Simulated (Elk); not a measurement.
Li3Sb in Elk: the effect of functional

Li3Sb:

```
Li Sb
1.0
     4.85262    0.00000    0.00000
    -2.42631    4.20249    0.00000
     0.00000    0.00000    5.31163
Li Sb
3 1
Direct
  0.00000 0.00000 0.50000
  0.33333 0.66667 0.00000
  0.66667 0.33333 0.00000
  0.00000 0.00000 0.00000
```

The cell was built by a generator and needn't be a form met in nature.

Alike in all runs:

```yaml
Program: Elk 11.2.3 (patched build)
Task: band structure
Potentials_or_basis: APW+lo
rgkmax: 8
k_mesh: 5 × 5 × 4
Occupations: fermi-dirac, width 0.05 eV
Spin: no spin polarisation
```

| functional | gap on the mesh (eV) |
| --- | --- |
| LDA | 1.04 |
| PBEsol | 1.04 |
| r2SCAN | ? |

What does the run with functional r2SCAN give?

gap on the mesh 1.10 eV.

Caveats: spin-orbit coupling is left out, which moves the levels of the heavy elements; the mesh misses the band edges, which the band path finds closer together; some core charge leaks from the spheres; this program builds an approximate local potential for meta-GGAs, so gaps lie well below those of generalised Kohn-Sham codes, and volumes and moduli can be off by 1 to 2 % and 10 % (some runs).

Wall-clock times with 4 atoms in the input: LDA band structure, 93 s; PBEsol band structure, 96 s; r2SCAN band structure, 8.2 min. They ran on 4 threads of Arm Neoverse V1. Launch command: `OMP_NUM_THREADS=4 elk`. Each time covers all that its run computed. The hosts were shared with other jobs.
